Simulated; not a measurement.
# Charge transition levels of Ge started on a Li site in rocksalt LiF

Supercell of 64 atoms (a = 8.015 Å, b = 8.015 Å, c = 8.015 Å, α = 90.00°, β = 90.00°, γ = 90.00°), the single k point (¼, ¼, ¼) without its symmetry partners, the program with PAW and plane waves, without spin–orbit coupling. Each charge state was relaxed with PBEsol; other functionals are single points on PBEsol atoms; where several starts ran, each row takes the lowest. The valence top and gap of the host come from its small cell on a dense mesh, with the band extrema sought between the mesh points, lined up by the mean potential. Energies hold the monopole and alignment terms (assumed dielectric constant 9.0) and put the Fermi level at the host's valence top.

PBEsol (host gap 9.05 eV):

| charge | energy less that of q = +3 (eV) | moment (μB) | nearest atoms to the placed atom or the middle of the vacant sites (Å) |
| --- | --- | --- | --- |
| +3 | 0.000 | 0 (no spin) | F 1.81, F 1.81, F 1.81, F 1.81, F 1.81, F 1.81 |
| +2 | 2.887 | 1.0 | F 1.98, F 1.98, F 1.98, F 1.98, F 1.98, F 1.98 |
| +1 | 5.214 | 0 (no spin) | F 2.14, F 2.14, F 2.14, F 2.14, F 2.14, F 2.14 |
| 0 | 12.138 | 1.0 | F 2.23, F 2.23, F 2.24, F 2.25, F 2.27, F 2.27 |
| −1 | 19.486 | 0 (no spin) | F 2.14, F 2.14, F 2.14, Li 2.56, Li 2.56, Li 2.56 |

Q: Where do the PBEsol transition levels lie? A level (q/q′) is [E(q′) − E(q)]/(q − q′).

A: Among the charges computed, from the valence top: (+3/+1) at 2.61 eV; (+1/0) at 6.92 eV; (0/−1) at 7.35 eV. The state +2 is never the lowest among those computed.

HSE06 (host gap 11.54 eV):

```
charge  energy less that of q = +3 (eV)  moment (μB)  nearest atoms to the placed atom or the middle of the vacant sites (Å)
    +3                            0.000  0 (no spin)                          F 1.81, F 1.81, F 1.81, F 1.81, F 1.81, F 1.81
    +2                            4.823          1.0                          F 1.98, F 1.98, F 1.98, F 1.98, F 1.98, F 1.98
    +1                            8.755  0 (no spin)                          F 2.14, F 2.14, F 2.14, F 2.14, F 2.14, F 2.14
     0                           17.200          1.0                          F 2.23, F 2.23, F 2.24, F 2.25, F 2.27, F 2.27
    −1                           26.064  0 (no spin)                       F 2.14, F 2.14, F 2.14, Li 2.56, Li 2.56, Li 2.56
```

Q: Where do the HSE06 transition levels lie? A level (q/q′) is [E(q′) − E(q)]/(q − q′).

A: Among the charges computed, from the valence top: (+3/+1) at 4.38 eV; (+1/0) at 8.45 eV; (0/−1) at 8.86 eV. The state +2 is never the lowest among those computed.

Q: By HSE06 the formation energies against the elements at the valence top are -8.71 eV (q = +3), -3.89 eV (q = +2), 0.04 eV (q = +1), 8.49 eV (q = 0), 17.36 eV (q = −1). Which of these states is stable with the Fermi level 8.65 eV above the valence top?

A: E(q) + q·E_F gives 17.24 eV (q = +3), 13.41 eV (q = +2), 8.69 eV (q = +1), 8.49 eV (q = 0), 8.71 eV (q = −1), so q = 0.

Each state relaxed from few starts and may have missed a lower structure; the structure can change with the charge, also beyond the atoms listed.

The alignment term reaches 1.04 eV here, and the levels are uncertain by a good part of that.

Both functionals make Ge a negative-U centre between +3 and +1. These charges correspond formally to Ge(IV) and Ge(II) on the Li site, while the skipped +2 state is Ge(III) with a single 4s electron. Filling the 4s shell populates a level that is antibonding towards F 2p, so the nearest Ge–F distances grow from 1.81 to 1.98 and then 2.14 Å. The relaxation gained on adding the second electron evidently outweighs the repulsion within the pair, favouring disproportionation of Ge(III).

Further electrons must enter the Ge 4p shell, which explains the large step up to the (+1/0) level, high in the gap with either functional. In the −1 state the short Ge–Li contacts suggest that the added charge is partly shared with neighbouring Li. The neutral state is lowest only over a narrow range of Fermi levels, and a triplet 4p² configuration for −1, not tested here, could narrow that range further or remove it.

Wall-clock times: PBEsol single point (6 runs), 0.3 to 11 s each on 7 to 8 threads, plus one NVIDIA GB300 GPU for one of the runs; PBEsol relaxation (5 runs, 64 atoms), 20 to 72 s each on 7 threads; HSE06 single point (11 runs), 4.6 s to 3.2 min each on 2 to 8 threads, plus one NVIDIA GB300 GPU for one of the runs. They ran on 2 to 8 threads of Arm Neoverse V2 (where recorded), plus one NVIDIA GB300 GPU for 2 of the runs. Launch command of the longest: `dft run in.yaml --threads 7 --pin off --max-ram 13300MiB --runs-dir r --events-out ev --progress --plain`. Each time covers all that its run computed. Some machines were shared with other jobs. The program was a development build.
